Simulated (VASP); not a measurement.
Write the native input for VASP 6.6.1 that does the following.

```yaml
Task: relaxation of the atoms
Functional: LDA
Potentials_or_basis: VASP PAW LDA potentials, release 64 (Ni)
Cutoff: 320 eV
k_mesh: 5 × 5 × 5
Occupations: fermi-dirac, width 0.05 eV
Spin: collinear spin, ferromagnetic start
Starting_moments: "[1.0, 1.0, 1.0, 1.0, 1.0, 1.0, 1.0, 1.0, 1.0, 1.0, 1.0, 1.0, 1.0, 1.0, 1.0, 1.0, 1.0, 1.0, 1.0, 1.0, 1.0, 1.0, 1.0, 1.0, 1.0, 1.0, 1.0, 1.0, 1.0, 1.0, 1.0] μB"
Further_INCAR_settings: ALGO = Normal; EDIFF = 1e-06; IBRION = 2; EDIFFG = -0.01; NSW = 40
```

The structure of Ni (a cell with a defect) lies in POSCAR:

```
Ni
1.0
    6.8460000000      0.0000000000      0.0000000000
    0.0000000000      6.8460000000      0.0000000000
    0.0000000000      0.0000000000      6.8460000000
Ni
31
Direct
    0.0000000000      0.0000000000      0.5000000000
    0.0000000000      0.5000000000      0.0000000000
    0.0000000000      0.5000000000      0.5000000000
    0.5000000000      0.0000000000      0.0000000000
    0.5000000000      0.0000000000      0.5000000000
    0.5000000000      0.5000000000      0.0000000000
    0.5000000000      0.5000000000      0.5000000000
    0.0000000000      0.2500000000      0.2500000000
    0.0000000000      0.2500000000      0.7500000000
    0.0000000000      0.7500000000      0.2500000000
    0.0000000000      0.7500000000      0.7500000000
    0.5000000000      0.2500000000      0.2500000000
    0.5000000000      0.2500000000      0.7500000000
    0.5000000000      0.7500000000      0.2500000000
    0.5000000000      0.7500000000      0.7500000000
    0.2500000000      0.0000000000      0.2500000000
    0.2500000000      0.0000000000      0.7500000000
    0.2500000000      0.5000000000      0.2500000000
    0.2500000000      0.5000000000      0.7500000000
    0.7500000000      0.0000000000      0.2500000000
    0.7500000000      0.0000000000      0.7500000000
    0.7500000000      0.5000000000      0.2500000000
    0.7500000000      0.5000000000      0.7500000000
    0.2500000000      0.2500000000      0.0000000000
    0.2500000000      0.2500000000      0.5000000000
    0.2500000000      0.7500000000      0.0000000000
    0.2500000000      0.7500000000      0.5000000000
    0.7500000000      0.2500000000      0.0000000000
    0.7500000000      0.2500000000      0.5000000000
    0.7500000000      0.7500000000      0.0000000000
    0.7500000000      0.7500000000      0.5000000000
```

The cell was built by a generator and needn't be a form met in nature.

The input as run:

INCAR

```
SYSTEM = Ni
PREC = Accurate ; ENCUT = 320
EDIFF = 1E-6 ; ISMEAR = -1
SIGMA = 0.05 ; LREAL = .False.
LASPH = .True. ; NELM = 120
ALGO = Normal ; ISIF = 2
LWAVE = .False. ; LCHARG = .False.
ISPIN = 2 ; MAGMOM = 1 1 1 1 1 1 1 1 1 1 1 1 1 1 1 1 1 1 1 1 1 1 1 1 1 1 1 1 1 1 1
LORBIT = 11 ; LMAXMIX = 4
IBRION = 2 ; NSW = 40
EDIFFG = -0.01
```

KPOINTS

```
regular mesh
0
Gamma
  5 5 5
  0 0 0
```

Potentials or basis: VASP PAW LDA potentials, release 64 (Ni).

Launch:

```sh
$ cat potpaw_LDA.64/Ni/POTCAR > POTCAR
$ mpirun -np 1 vasp_std > vasp.out
```

Results of the run:

```
Energy gained by relaxing                             : 1.6 meV/atom
Ionic steps                                           : 5
Pressure after relaxing                               : -2.8 GPa
Largest force after relaxing                          : 0.005 eV/Å
Band gap on the k mesh                                : none (metal or under the smearing width)
Net moment                                            : 18.51 μB per cell
Site moments                                          : Ni +0.56, +0.63, +0.57 μB
Valence electrons inside the program's atomic spheres : Ni 9.47, 9.44, 9.45, 9.41
```

Caveat: the cutoff is under 1.25 times the usual one of these potentials, so pressure, stress and relaxed cells hold a basis-set (Pulay) error.

Run time: 41 min on 1 thread of Intel(R) Xeon(R) 6975P-C (Granite Rapids) (shared host), peak memory 0.51 GiB.
